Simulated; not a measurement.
The elements of this relaxed trial crystal are hidden behind letters.

```
lattice vectors (Å)
  -2.5707    2.5707    7.0018
   2.5707   -2.5707    7.0018
   2.5707    2.5707   -7.0018
fractional positions
X 0.1234 0.1234 0.0000
X 0.5364 0.5364 0.0000
Z 0.6894 0.1894 0.5000
Z 0.1894 0.6894 0.5000
Z 0.3240 0.3240 0.0000
Q 0.9637 0.4637 0.5000
Q 0.4637 0.9637 0.5000
```

Theory: DFT PBE, scalar-relativistic, plane waves, PAW. Settings of the last relaxation (7-atom cell): 420 eV, 8×8×8 k points, Gaussian smearing of 0.10 eV, collinear spin.

| Item | Value |
| --- | --- |
| Space group | I4mm (No. 107) |
| Conventional cell | a = 5.141 Å, c = 14.004 Å |
| Volume per atom | 26.44 Å³ |
| Density | 6.19 g/cm³ |
| Formation energy | +0.17 eV/atom |
| Gap on the 8×8×8 mesh of the 7-atom cell | 0 eV (a metal) |
| Net moment per atom | 0.14 μB |

Energies are uncorrected and count from the elements' standard states at the same level.

Question: X is a d-block element of period 5, Z is a p-block element of period 5 and Q is a p-block element of period 4. Which elements are they?

Answer: X = Nb, Z = In, Q = Br, so the formula is Nb2In3Br2. Density times volume gives a mean mass of 6.19 × 26.44/1.6605 = 98.6 u per atom, and this set has 98.6 u. Nb on its first site has 5 In at 2.73–2.81 Å; around In on a site of symmetry 2mm lie 2 Nb at 2.73 Å, 1 Br at 3.16 Å, 2 In at 3.19 Å and 2 Nb at 3.35 Å; Br is surrounded by 2 Nb at 2.77 Å, 3 In at 3.16–3.23 Å, 2 Nb at 3.41 Å, 4 Br at 3.64 Å and 1 In at 3.84 Å; 2 more sites not described. Other sets within the hints have nearly the same mass, so mass alone doesn't settle it; this one was computed.

Another magnetic order may lie lower. Symmetry constrained the relaxation, so the result can be a saddle point. Another cell of the same search, in R-3m, lies 149 meV/atom lower, so this cell isn't the stable form at this level.

Wall times with 7 atoms in the input, where recorded: PBE single point, 99 s; PBE cell relaxation (3 runs), 3.1 to 12 min each. They ran on one thread of Arm Neoverse V1. Launch command: `dft run input.yaml --threads 1 --pin off --max-ram 2560MiB --backend cpu --events-out ev --progress --plain --runs-dir out`. The times give a sense of scale, and aren't a controlled comparison. The hosts were shared, and the program was a development build.
